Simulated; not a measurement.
Computed with an electronic-structure code, DFT PBE, scalar-relativistic, plane waves, PAW. Settings: cutoff 420 eV, Γ-centred meshes spaced at most about 0.3 Å⁻¹ (2π included), Gaussian smearing. No spin polarisation.

Each guess is relaxed in cell and atoms at zero pressure, on a coarse mesh first where it starts far from rest and then on a converged one. The steps can't lower the symmetry of the start, but it can rise. Energies are static (0 K, no zero-point motion).

Two unrelaxed guesses for ScAl₂N₃:

A.

```xyz
6
Lattice="-1.6805 1.6805 7.1300 1.6805 -1.6805 7.1300 1.6805 1.6805 -7.1300" Properties=species:S:1:pos:R:3 pbc="T T T"
Sc    0.0000    0.0000    7.1300
Al    0.0000    0.0000   11.8832
Al    0.0000    0.0000    2.3767
N     0.0000    0.0000    0.0000
N     0.0000    0.0000    9.5067
N     0.0000    0.0000    4.7533
```

B.

```xyz
6
Lattice="3.3611 0.0000 0.0000 -1.6805 2.9108 0.0000 0.0000 0.0000 8.2330" Properties=species:S:1:pos:R:3 pbc="T T T"
Sc    0.0000    1.9405    5.4887
Al    0.0000    0.0000    0.0000
Al    1.6806    0.9703    2.7443
N     1.6806    0.9703    0.6861
N     0.0000    1.9405    3.4304
N     0.0000    0.0000    6.1747
```

Question: Which guess leads to the lower structure, and by how much?

Answer: B ends lower, by 33 meV/atom. A: I4/mmm at 13.4 Å³/atom → I4/mmm at 9.6 Å³/atom; B: P3m1 at 13.4 Å³/atom → P3m1 at 11.9 Å³/atom. Counting N atoms around Al and Sc (those within 1.25 times the shortest such distance or 1.15 times the sum of covalent radii, 1.27 where that leaves under three), the end of A has Sc 6, Al 6 and the end of B has Sc 4, Al 4. End of A. Conventional cell: a = 3.031 Å, c = 12.561 Å. Around Sc lie 6 N at 2.14–2.18 Å, 8 Al at 3.03 Å and 4 Sc at 3.03 Å; Al has 1 N at 1.96 Å, 5 N at 2.14 Å, 8 Al at 2.94–3.03 Å and 4 Sc at 3.03 Å; N on a site of symmetry 4/mmm is surrounded by 2 Al at 2.14 Å and 4 Sc at 2.14 Å; 1 more site not described. End of B. Conventional cell: a = 3.216 Å, c = 8.002 Å. Around Sc lie 4 N at 2.03–2.15 Å; Al on its first site is surrounded by 4 N at 1.90–1.95 Å; N on its first site is surrounded by 1 Al at 1.90 Å and 3 Sc at 2.03 Å; 3 more sites not described.

Ends held by symmetry can be saddle points. Neither end is the lowest form computed: that has Sc and Al ordered on wurtzite sites, space group Cmc2_1 (No. 36) and lies 96 meV/atom below the better end. Some structure types and database cells were kept out of the candidates from the start, so a known form may be missing.
